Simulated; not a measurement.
Method: DFT PBE, scalar-relativistic, plane waves, PAW. Cutoff 420 eV, Γ-centred meshes of about 0.25 Å⁻¹ or finer for metals and 0.3 Å⁻¹ for insulators (2π included), Gaussian smearing. No spin polarisation.

Relaxed structures of Yb₂TiZnC₂, with energies over the first row. Coordination counts C atoms around Ti, Yb and Zn (those within 1.25 times the shortest such distance or 1.15 times the sum of covalent radii; a plus sign parts nearer from farther groups; the shortest distance is added where it is long for a bond).

```tsv
#	form	sites	V (Å³/atom)	coordination	ΔE (meV/atom)
1	P-3m1	Yb 2d; Ti 1b; Zn 1a; C 2d	16.3	Yb 3, Ti 6, Zn 6+6 from 4.5 Å	0
2	P4/mmm	Yb 2h; Ti 1a; Zn 1b; C 2f	18.2	Yb 4, Ti 4, Zn 8 from 3.9 Å	164
```

A further structure, relaxed alike:

```
Yb Ti Zn C
1.0
     4.93532    0.00000    0.00000
     0.00000    4.93532    0.00000
     0.00000    0.00000    4.09548
Yb Ti Zn C
2 1 1 2
Direct
  0.00000 0.50000 0.50000
  0.50000 0.00000 0.50000
  0.00000 0.00000 0.00000
  0.50000 0.50000 0.00000
  0.00000 0.00000 0.50000
  0.50000 0.50000 0.50000
```

**Question.** Place it among the others.

**Answer.** It is the highest, 262 meV/atom above row 1, with space group P4/mmm (No. 123) and 16.6 Å³/atom. Counting C atoms around Ti, Yb and Zn, this cell has Yb 4, Ti 2, Zn 2 and row 1 has Yb 3, Ti 6, Zn 6+6 from 4.5 Å. Around Yb lie 4 C at 2.47 Å, 4 Ti at 3.21 Å, 4 Zn at 3.21 Å, 4 Yb at 3.49 Å and 2 Yb at 4.10 Å; Ti is surrounded by 2 C at 2.05 Å and 8 Yb at 3.21 Å; Zn has 2 C at 2.05 Å and 8 Yb at 3.21 Å; C on its first site has 2 Ti at 2.05 Å and 4 Yb at 2.47 Å; 1 more site not described.

The 4f shell of Yb is treated without a Hubbard U. Trial moments fell under 0.15 μB along the way in P-3m1 and P4/mmm; another start might hold them. Row 1 has imaginary phonons (to 29i cm⁻¹ on its k mesh, which matters in a metal), so it may be a saddle point. A kick in its own cell came back all the same. Other cells relaxed within their symmetry can be saddle points.

Wall times, where recorded: PBE single point (3 runs, 6 atoms), 66 s to 2 min each on one thread; PBE cell relaxation (3 runs, 6 atoms), 2.3 to 4.3 min each on one thread; PBE phonon run, 46 min on 3 threads. They ran on Arm Neoverse N1. Launch command of the longest: `dft run input.yaml --threads 3 --pin off --max-ram 7680MiB --backend cpu --events-out ev --progress --plain --runs-dir out`. This isn't a like-for-like benchmark. The hosts were shared, so the times are rough. The program was a development build.
